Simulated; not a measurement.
## Sm₂B₂Rh: competing structures

Computed with an electronic-structure code, DFT PBE, scalar-relativistic, plane waves, PAW, and for the lanthanide a 4f-in-core norm-conserving potential. Settings: cutoff 690 eV, Γ-centred meshes spaced at most about 0.3 Å⁻¹, and about 0.25 Å⁻¹ or finer for metals (2π included), Gaussian smearing. No spin polarisation.

Formation energies are uncorrected and refer to the elements' standard structures at the same level.

These are static total energies at zero pressure. Only the structures computed here compete, so a lower one can exist.

Invented guesses were relaxed alike, and ends that match in structure were merged. ΔE counts from the first row. Coordination counts B atoms around Rh and Sm (those within 1.25 times the shortest such distance or 1.15 times the sum of covalent radii, 1.27 where that leaves under three; a plus sign parts nearer from farther groups; the shortest distance is added where it exceeds 1.18 times the sum of covalent radii). The ends were matched against large subsets of the Crystallography Open Database and the Materials Project, so a missing match doesn't prove that a structure is unreported.

```tsv
#	reached from	type and space group	atoms	Å³/atom	coordination	ΔE (meV/atom)	gap on mesh (eV)	in databases
1	BaGa2H2 type (P-3m1)	P-3m1 (No. 164)	5	18.8	Sm 4, Rh 6	0	0.00	no match
2	LaMg2Si2 type (P4/mmm)	P4/mmm (No. 123)	5	17.8	Sm 4, Rh 8+8 from 3.8 Å	44	0.00	no match
3	random cell	P6/mmm (No. 191)	5	20.4	Sm 6 from 3.5 Å, Rh 6	523	0.00	no match
4	random cell	P6/mmm (No. 191)	5	21.9	Sm 6, Rh 2	918	0.00	no match
```

The lowest: Space group P-3m1 (No. 164), trigonal, a = 3.688 Å, c = 7.999 Å. Around Sm lie 4 B at 2.70–2.86 Å and 3 Rh at 3.10 Å; B has 3 Rh at 2.21 Å, 3 B at 2.45 Å and 4 Sm at 2.70–2.86 Å; Rh has 6 B at 2.21 Å and 6 Sm at 3.10 Å. Its energy over the elements is −0.30 eV/atom. It lies below the elements, which doesn't yet make it stable against other compounds or structures. An observed structure of this formula, if there is one, may be missing.

```cif
data_structure
_symmetry_space_group_name_H-M 'P-3m1'
_symmetry_Int_Tables_number 164
_cell_length_a 3.6883
_cell_length_b 3.6883
_cell_length_c 7.9990
_cell_angle_alpha 90.000
_cell_angle_beta 90.000
_cell_angle_gamma 120.000
_cell_volume 94.23
loop_
_atom_site_label
_atom_site_type_symbol
_atom_site_symmetry_multiplicity
_atom_site_Wyckoff_symbol
_atom_site_fract_x
_atom_site_fract_y
_atom_site_fract_z
_atom_site_occupancy
Sm1 Sm 2 d 0.33333 0.66667 0.28218 1
B1 B 2 d 0.33333 0.66667 0.92487 1
Rh1 Rh 1 a 0.00000 0.00000 0.00000 1
```

The second: Space group P4/mmm (No. 123), tetragonal, a = 5.274 Å, c = 3.194 Å. Sm is surrounded by 4 B at 2.75 Å and 4 Rh at 3.08 Å; B has 2 B at 1.59–1.60 Å and 4 Sm at 2.75 Å; Rh is surrounded by 8 Sm at 3.08 Å and 2 Rh at 3.19 Å. Counting B atoms around Rh and Sm, the first has Sm 4, Rh 6 and the second has Sm 4, Rh 8+8 from 3.8 Å. The second holds B–B chains (shortest 1.59 Å); in the first the shortest B–B distance is 2.45 Å. Cells relaxed within their symmetry can be saddle points.

```cif
data_structure
_symmetry_space_group_name_H-M 'P 1'
_symmetry_Int_Tables_number 1
_cell_length_a 5.2741
_cell_length_b 5.2741
_cell_length_c 3.1937
_cell_angle_alpha 90.000
_cell_angle_beta 90.000
_cell_angle_gamma 90.000
_cell_volume 88.83
loop_
_atom_site_label
_atom_site_type_symbol
_atom_site_fract_x
_atom_site_fract_y
_atom_site_fract_z
_atom_site_occupancy
Sm1 Sm 0.00000 0.50000 0.50000 1
Sm2 Sm 0.50000 0.00000 0.50000 1
B1 B 0.50000 0.50000 0.25078 1
B2 B 0.50000 0.50000 0.74922 1
Rh1 Rh 0.00000 0.00000 0.00000 1
```

Some candidate types were left out of the draw beforehand, so a known form may be missing.

The lanthanide is trivalent by construction, without f bands, f moments or other valences. The reference runs of the other elements, and any phases without the lanthanide, used 420 eV, which shifts energies against them by under 10 meV/atom. The lanthanide's reference is the lowest of its hcp, dhcp and fcc cells.
